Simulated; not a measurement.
Here is an unrelaxed guess for Hf₂NO.

```cif
data_structure
_symmetry_space_group_name_H-M 'P-4m2'
_symmetry_Int_Tables_number 115
_cell_length_a 3.2954
_cell_length_b 3.2954
_cell_length_c 4.6657
_cell_angle_alpha 90.000
_cell_angle_beta 90.000
_cell_angle_gamma 90.000
_cell_volume 50.67
loop_
_atom_site_label
_atom_site_type_symbol
_atom_site_symmetry_multiplicity
_atom_site_Wyckoff_symbol
_atom_site_fract_x
_atom_site_fract_y
_atom_site_fract_z
_atom_site_occupancy
Hf1 Hf 2 g 0.50000 0.00000 0.76380 1
N1 N 1 a 0.00000 0.00000 0.00000 1
O1 O 1 c 0.50000 0.50000 0.50000 1
```

The calculation used DFT PBE, scalar-relativistic, plane waves, PAW. Settings: cutoff 420 eV, Γ-centred mesh 6×6×4 on the computed 4-atom cell, Gaussian smearing of 0.10 eV; no spin polarisation.

The zero of energy is the elements' standard structures at the same level (N₂, O₂ as molecules); no fitted shifts are applied.

Question: How far from equilibrium is it?

Answer: The pressure is 44.2 GPa (the mean over three directions, positive in compression), the largest force is 1.10 eV/Å, and the energy is −1.46 eV/atom against the elements. The shortest distance is 1.98 Å.

Question: Is it a good guess?

Answer: A rough one: relaxing gains about 0.29 eV/atom (the start's value is from the coarse mesh, so the gain is rough) in 12 ionic steps and ends at −1.75 eV/atom on the finer mesh. The symmetry stays P-4m2 (No. 115). The volume per atom grows by 18.8 %, from 12.7 to 15.0 Å³. The shortest distance goes from 1.98 Å (Hf–N) to 2.10 Å (Hf–N). Conventional cell: a = 3.486 Å, c = 4.952 Å. Around Hf lie 2 N at 2.10 Å and 2 O at 2.17 Å; around N lie 4 Hf at 2.10 Å; around O lie 4 Hf at 2.17 Å.

The last run used a 14×14×10 mesh (in the run's order of axes) for its 4-atom cell and Gaussian smearing of 0.10 eV. These runs have no spin–orbit coupling, which can matter for Hf. An odd number of electrons in the primitive cell allows no gap without spin; a larger cell or a magnetic state could open one. The relaxation can't lower the symmetry of the start, and the grade says only how near the guess is to its own end. Symmetry constrained the relaxation, so the result can be a saddle point. Another cell of Hf2NO relaxed alike, in R-3m, lies 115 meV/atom lower, so this cell isn't the stable form at this level.

Wall-clock times with 4 atoms in the input, where recorded: PBE single point, 5.4 s; PBE cell relaxation (3 runs), 43 s to 12 min each. They ran on one thread of Intel Xeon Platinum 8259CL (Skylake/Cascade Lake). Launch command: `dft run input.yaml --threads 1 --pin off --max-ram 2560MiB --backend cpu --events-out ev --progress --plain --runs-dir out`. The times give a sense of scale, and aren't a controlled comparison. The hosts were shared, so the times are rough. The program was a development build.
